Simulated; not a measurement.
A crystal relaxed with r2SCAN has space group P-4m2 (No. 115) and a = 3.388 Å, c = 5.039 Å.

```tsv
atom	site	x	y	z
Mg	1a	0.0000	0.0000	0.0000
Xx	2g	0.0000	0.5000	0.2023
Hg	1c	0.5000	0.5000	0.5000
```

The r2SCAN gap is direct at Γ: 0.31 eV. With HSE06 the gap is 1.21 eV and direct, at Γ. With PBE the gap is 0.02 eV and direct, at Γ. (This is within a few times the smearing of 0.02 eV, so the filling near the edges can be smeared.) Meshes: r2SCAN 8×8×6, HSE06 6×6×4, PBE 8×8×6.

Question: Which element is Xx?
A. O
B. Se
C. S
D. Te

Answer: A. Xx is O: MgHgO2, ordered on the zincblende lattice (P-4m2) with 4 atoms a cell. Mg has 4 O at 1.98 Å; O has 2 Mg at 1.98 Å and 2 Hg at 2.26 Å; Hg has 4 O at 2.26 Å.

These are computed values for a spin-unpolarised cell that may be hypothetical; none is a measurement.

Spin-orbit coupling is left out; in compounds of Pb, Bi, Tl or Hg it can lower a gap by up to about 1 eV, split its edges or invert the bands.

Gaps or overlaps of about a tenth of an eV are at the limit of these meshes: between the points read a gap can be smaller or closed.

The meshes of the hybrids are coarse, so their gaps aren't converged to the digits shown.

Wall times with 4 atoms in the input: PBE band structure, 7.9 s; r2SCAN single point, 15 s; r2SCAN relaxation, 34 s; PBE relaxation, 49 s; HSE06 single point, 94 s. They ran on 2 threads of Arm Neoverse V1. Each time covers all that its run computed. The hosts were shared, and the program was a development build.
